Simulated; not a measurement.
Relaxed bulk HfB$_{2}$, space group P6/mmm (No. 191):

```xyz
3
Lattice="3.1452 0.0000 0.0000 -1.5726 2.7238 0.0000 0.0000 0.0000 3.4870" Properties=species:S:1:pos:R:3 pbc="T T T"
Hf    0.0000    0.0000    0.0000
B     0.0000    1.8159    1.7435
B     1.5726    0.9079    1.7435
```

Miller indices refer to the conventional cell of P6/mmm (No. 191), a = 3.145 Å, b = 3.145 Å, c = 3.487 Å, α = 90.00°, β = 90.00°, γ = 120.00°.

Consider the (100) slab of 12 planes, 10.0 Å thick with 15 Å of vacuum as cut; outer planes B (top) and B (bottom), all atoms relaxed.

These are results of DFT PBE, scalar-relativistic, plane waves, PAW, not measurements. Plane waves to 420 eV, a k mesh through Γ of 11×10×1 on the computed 12-atom cell and Gaussian smearing (0.10 eV); no spin polarisation. The cell repeats along c with a dipole correction in the vacuum.

The work function is left out: read from the slab's Fermi level and from the bulk's it differs by over 0.3 eV, so the slab is too thin for it.

**Question.** Give the surface energy (mean of both faces).

**Answer.** 4.19 J/m².

**Question.** The top two planes lie 0.908 Å apart in the bulk. How does relaxation change this?

**Answer.** The spacing becomes 0.679 Å (-25.2 %).

Slabs this thin can still miss converged surface energies by a few hundredths of a J/m² and work functions by about a tenth of an eV. Other terminations of this plane can be more stable.

Spin-orbit coupling is left out, which matters for the bands of heavy elements.

γ = (E_slab − N·E_bulk)/2A = 5.734 eV / (2 × 10.97 Å²) = 261.4 meV/Å² = 4.19 J/m², with N = 12 atoms. The top two spacings change in opposite senses (-25.2 and +14.7 %).

The high surface energy fits the place where this cut runs. It passes between two adjacent boron planes and severs two of the three in-plane B–B bonds of each outermost boron atom, leaving it attached to the boron network by a single bond that points into the slab. These are strong covalent sp² bonds, and the remaining contact with hafnium can only partly make up for their loss.

The relaxation follows from the same undercoordination. The outer boron plane sinks towards the hafnium plane below it, while the next spacing, from hafnium to boron, widens. Because the contraction of 25.2 % outweighs the expansion of 14.7 % and both spacings are equal in the bulk, the two boron planes on either side of the hafnium also move closer together. This suggests that the surviving B–B bond shortens and strengthens as the surface atom rebonds to its remaining neighbours. With only one surface boron per repeat unit, the calculation cannot show whether neighbouring boron atoms would pair up and lower the energy further.

Wall-clock times, where recorded: PBE cell relaxation (3 atoms), 20 s; PBE single point (2 runs, 3 to 12 atoms), 6.1 to 54 s each; PBE relaxation (12 atoms), 4.1 min. They ran on 2 threads of Arm Neoverse V1. Launch command: `dft run input.yaml --threads 2 --pin off --max-ram 5632MiB --backend cpu --events-out ev --progress --plain --runs-dir out`. This isn't a like-for-like benchmark. The hosts were shared, so the times are rough. The program was a development build.
